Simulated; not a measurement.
An input:

```yaml
crystal:
  lattice:
    - [-3.0841166576, 2.667098187, 1.3491692679]
    - [2.667098187, -3.0841166576, 1.3491692679]
    - [2.3129607798, 2.3129607798, -2.1129393605]
  atoms:
    - { symbol: Ru, position: [0.9811509321, 0.0188490679, 0.0] }
    - { symbol: Ru, position: [0.7688490679, 0.2311509321, 0.5] }
hamiltonian:
  xc: pbesol
  pseudopotentials:
    kind: paw
    paw:
      Ru: "pseudopotentials/Ru.paw"
basis:
  ecutwfc: 420
  fft_grid_basis: typed
kpoints:
  mp_grid: { grid: [19, 19, 13], shift: [0, 0, 0] }
magnetization:
  spin_polarized: false
scf:
  occupations: { method: fermi_dirac, width: 0.1 }
  lower_state_search: "off"
output:
  stress: true
  write_density: true
  write_potential: true
  elf: true
  volumetric_format: npy
```

Terminal output

```
Warning: the record states the generating functional pbe (its physics header spells it `PBE`), which answers neither for hamiltonian.xc's functional nor for the pbesol family's — results may be inconsistent (PPs are generated against a specific XC)
Engine: dft, x86_64-unknown-linux-gnu
Pseudopotentials: kind: paw
Pseudopotential: Ru, paw, valence charge 16, recommended cutoff 420 eV (normal) 
Functional definition: PBEsol
  exchange = pbesol_x
  correlation = pbesol_c
Crystal: 2 atoms, lattice volume = 30.827 Å³
Basis set: ecut = 420 eV, 621 PW (Γ)
Bands: 20, of which v1, the nominal top of the filled ones, is band 16 counted from 1 (15 counted from 0)
Symmetry: 4 space group operations
Space group: C2/c (ITA 15), of the structure as read, at distance tolerance 3.1e-5 Å
k-points: 1240 of 4693
Non-local potential: Ru, projectors of the file, l = 0: 3, l = 1: 2, l = 2: 2, l = 3: 1
PAW form: soft (Blöchl's): semilocal exchange-correlation on the pseudo side does not see the compensation charge
PAW frozen core: Ru, regenerated for the run's functional, and the local potential with it (the file was generated under x = pbe(κ = 0.804, μ = 0.2195149727645171), c = pbe(β = 0.06672455060314922))
PAW one-centre angular grid: Ru, 590 points (default); XC on 64 Gauss nodes
Initial density: superposition of atomic densities (neutral atoms: chi_scale 0, normalization atom), corrected by the library's trained network
Initial wavefunctions: pseudopotential atomic-orbital guess
Functional: x = pbesol(κ = 0.804, μ = 0.12345679012345678), c = pbesol(β = 0.046)
SCF iter   1: F=—  HF=-11632.175854 eV  |F-HF|=—  |Δ(HF+E_count)|=         —  Δρ=1.17e-2  dr2=2.35e-2  ethr=1.77e-3  ⟨swp⟩=4.9  Hψ=96914  notcnv=0
SCF iter   2: F=—  HF=-11632.172313 eV  |F-HF|=—  |Δ(HF+E_count)|=   3.54e-3  Δρ=5.97e-3  dr2=5.87e-3  ethr=7.34e-5  ⟨swp⟩=2.8  Hψ=46872  notcnv=0
SCF iter   3: F=—  HF=-11632.171171 eV  |F-HF|=—  |Δ(HF+E_count)|=   1.14e-3  Δρ=7.38e-4  dr2=2.77e-4  ethr=1.83e-5  ⟨swp⟩=2.0  Hψ=34748  notcnv=0
SCF iter   4: F=—  HF=-11632.171142 eV  |F-HF|=—  |Δ(HF+E_count)|=   2.87e-5  Δρ=4.34e-4  dr2=1.37e-4  ethr=8.65e-7  ⟨swp⟩=2.2  Hψ=46421  notcnv=0
SCF iter   5: F=—  HF=-11632.171109 eV  |F-HF|=—  |Δ(HF+E_count)|=   3.31e-5  Δρ=1.17e-4  dr2=7.40e-6  ethr=4.28e-7  ⟨swp⟩=2.0  Hψ=34330  notcnv=0
SCF iter   6: F=—  HF=-11632.171108 eV  |F-HF|=—  |Δ(HF+E_count)|=   9.66e-7  Δρ=2.06e-5  dr2=1.84e-7  ethr=2.31e-8  ⟨swp⟩=2.0  Hψ=34917  notcnv=0
SCF iter   7: F=-11632.171108 eV  HF=-11632.171108 eV  |F-HF|=1.09e-9  |Δ(HF+E_count)|=   2.64e-8  Δρ=2.40e-6  dr2=1.53e-9  ethr=3.13e-10  ⟨swp⟩=8.8  Hψ=164675  notcnv=0
SCF 1 converged in 7 iterations: F = -11632.171108 eV  dr2 = 1.53e-9
SCF converged after 7 iterations
Free energy (F): -11632.171108 eV
Harris-Foulkes:  -11632.171108 eV  (|F-HF|=1.09e-9)
Internal energy: -11632.113951 eV  (E = F + TS)
E sigma→0 (E₀):  -11632.142530 eV
Entropy (-TS):   -0.057157 eV (-28.579 meV/atom)
Fermi energy:    19.952012 eV
--- Per-component energies (eV) ---
  E_band       = -211.265450
  E_kinetic    = 1023.581944
  E_local      = -2922.402339  (includes V_loc(G=0)·N_el)
  E_nonlocal   = 690.092887
  E_hartree    = 958.272472
  E_xc         = -376.466582
  E_vxc        = -474.060036  (∫ρ·V_xc dr)
  E_paw        = -6798.931948  (= ΣΔE_a)
  E_vpaw       = -445.022840  (= ΣTr[D̂ρ^β])
  E_aug_tail   = -0.000387  (compensation charges beyond the density's cutoff)
  E_ewald      = -4206.766590
  E_core_change = 0.506592  (= ΣΔE_core)
  E_smearing   = -0.057157  (= −TS)
  E_closure    = -0.000000  (closes the sum)
  Σ components = -11632.171108   (vs F -11632.171108, Δ=0.00e0)
--- Stress (GPa, compression-positive) ---
      -20.486213       0.076913      -0.404943
        0.076913     -20.486213      -0.404943
       -0.404943      -0.404943     -17.820888
  P = ⅓ Tr σ = -19.5978 GPa (-195.978 kbar)
--- Band table (eV; the first three rows and the last of 1240) ---
  k-point 0: bands = ["-52.9267", "-52.7052", "-23.3094", "-22.7913", "-22.6727", "-22.4128", "-22.4073", "-22.3958", "12.7127", "14.2447", "15.1457", "16.9854", "17.3293", "18.5707", "18.9571", "19.9157", "20.0908", "21.1316", "21.9879", "23.3827"]
  k-point 1: bands = ["-52.9210", "-52.7058", "-23.2960", "-22.8160", "-22.6667", "-22.4378", "-22.4143", "-22.4028", "12.8714", "14.4069", "15.1523", "17.0092", "17.3168", "18.5173", "18.9776", "19.4540", "20.4940", "21.1106", "21.3492", "24.2084"]
  k-point 2: bands = ["-52.9046", "-52.7081", "-23.2577", "-22.8820", "-22.6495", "-22.5215", "-22.4257", "-22.4190", "13.3239", "14.8509", "15.1764", "17.0160", "17.3080", "18.3592", "18.9017", "19.0472", "20.5906", "20.8850", "21.0761", "25.5771"]
  k-point 1239: bands = ["-52.7790", "-52.7645", "-23.3444", "-23.3367", "-22.5251", "-22.5141", "-22.5047", "-22.4833", "14.6328", "14.7041", "16.7379", "17.1725", "18.0925", "18.1293", "20.1216", "20.2682", "20.5800", "20.7319", "21.4493", "21.9734"]
```

Run time: the PBEsol equation of state behind this (2 atoms in its input) took 14 s of wall time on 2 threads of Intel Xeon 6975P-C (Granite Rapids). The host was shared, and the program was a development build.
